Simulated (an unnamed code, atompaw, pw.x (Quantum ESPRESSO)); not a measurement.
# From atom to crystal: PAW (atompaw) potential for silicon (Si)

- Element: silicon
- Generator: atompaw 4.2.0.5
- Type: PAW
- Functional: PBEsol
- Relativity: scalar-relativistic
- Frozen core: [Ne]
- Valence charge: 4
- Reference configuration: 3s2 3p2
- Partial waves: 3s (bound): rc 2.25 bohr; 3s channel at 0.25 Ry: rc 1.45 bohr; 3p (bound): rc 2.25 bohr; 3p channel at 1.95 Ry: rc 2.25 bohr; 3d channel at 0.05 Ry: rc 1.90 bohr; 3d channel at 2.45 Ry: rc 1.90 bohr
- Local potential: ultrasoft scheme with l = 3 at 0.5 Ry, radius 1.70 bohr
- Core correction: smooth core density matched at 1.55 bohr
- Augmentation charge: sinc compensation charge, radius 1.95 bohr; PAW radius 2.25 bohr; waves and projectors: custom rrkj vanderbiltortho

Crystal test: diamond Si in pw.x 7.5, no spin, 9³ k-points, Fermi–Dirac smearing 0.01 Ry, cutoffs 40/400 Ry. The reference is all-electron LAPW (unnamed code) with the same functional, mesh and smearing; V0 and B0 come from Birch–Murnaghan fits to the pressures at five volumes. Errors are pseudo minus all-electron; Δ is the rms difference of the E(V) curves that follow from these fits, minima aligned, over ±6 % about the mean V0. Mesh and smearing are coarse, so the numbers serve the comparison and aren't converged zero-temperature values; the lattice is a test structure that the element need not adopt.

All-electron: a0 = 5.432 Å (V0 = 20.04 Å³/atom), B0 = 93.4 GPa.

Q: How far does the potential miss the all-electron equation of state?

A: mean pressure error (GPa): +0.07; a0 (Å): 5.433; a0 error (%): +0.02; B0 error (%): +0.3; Δ (meV/atom): 0.3.

```csv
V (Å³/atom),P all-electron (GPa),P pseudo (GPa)
19.005,5.52,5.62
19.505,2.66,2.74
20.005,0.14,0.21
20.505,-2.06,-2.01
21.005,-4.00,-3.96
```

Q: At the middle volume, how do free energy and pressure move when the wave cutoff is lowered (ecutrho held at 400 Ry)?

A:

```
cutoff (Ry)  shift of F (meV/atom)  shift of P (GPa)
         18                  +10.2             -0.16
         24                   +2.0             -0.03
         32                   +0.2             +0.00
```

The run at the middle volume (35 k-points, 7 iterations) took about 21 s on one core of a shared host (AMD EPYC 7R43 64-Core Processor, 256 threads, 1004 GiB, load 126).
